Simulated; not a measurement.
A crystal relaxed with r2SCAN in a plane-wave code has space group I4/mmm (No. 139) and a = 5.385 Å, c = 10.688 Å.

```json
{"atom": "Xx", "site": "4d", "x": "0.0000", "y": "0.5000", "z": "0.2500"}
{"atom": "S", "site": "4c", "x": "0.0000", "y": "0.5000", "z": "0.0000"}
{"atom": "Xx", "site": "2a", "x": "0.0000", "y": "0.0000", "z": "0.0000"}
{"atom": "S", "site": "4e", "x": "0.5000", "y": "0.5000", "z": "0.2326"}
{"atom": "Zn", "site": "2b", "x": "0.5000", "y": "0.5000", "z": "0.0000"}
```

r2SCAN gives an indirect gap of 0.23 eV, from X to M; the least direct gap is 1.34 eV at Γ. With HSE06 the valence top lies at X and the conduction bottom at M, 0.74 eV higher; the smallest vertical gap, at Γ, is 1.84 eV. With PBE the bands overlap by 0.22 eV (counted from 1, band 48 peaks at X and band 49 bottoms out at M): no gap. Meshes: r2SCAN 6×6×6, HSE06 4×4×4, PBE 6×6×6.

Question: Which element is Xx?
A. Cd
B. Mg
C. Hg

Answer: A. Xx is Cd: an ordered 8-atom cell of ZnCd3S4 on the rocksalt lattice (I4/mmm). Cd is surrounded by 6 S at 2.67–2.70 Å; S is surrounded by 4 Cd at 2.67–2.69 Å and 2 Zn at 2.69 Å; Cd is surrounded by 6 S at 2.69–2.86 Å; S is surrounded by 1 Zn at 2.49 Å and 5 Cd at 2.70–2.86 Å; Zn is surrounded by 6 S at 2.49–2.69 Å.

No spin polarisation. The prototype was imposed, so other structures may be more stable.

Spin-orbit coupling is left out.

Where bands overlap the cell is a metal at that level, and these k meshes limit energies, forces and stress. Overlaps of a few tenths of an eV in semilocal functionals can be an artefact that a hybrid or GW lifts.

The meshes of the hybrids are coarse, so their gaps aren't converged to the digits shown.

Wall-clock times with 8 atoms in the input: PBE band structure, 10 s on 2 threads; r2SCAN single point, 12 s on 2 threads; PBE relaxation, 32 s on 2 threads; r2SCAN relaxation, 51 s on 2 threads; HSE06 single point, 65 s on one NVIDIA H100 GPU, with 2 threads. They ran on 2 threads of AMD EPYC 7R13 (Zen 3), plus one NVIDIA H100 GPU for one of the runs. The times give a sense of scale, and aren't a controlled comparison. The hosts were shared with other jobs. The program was a development build.
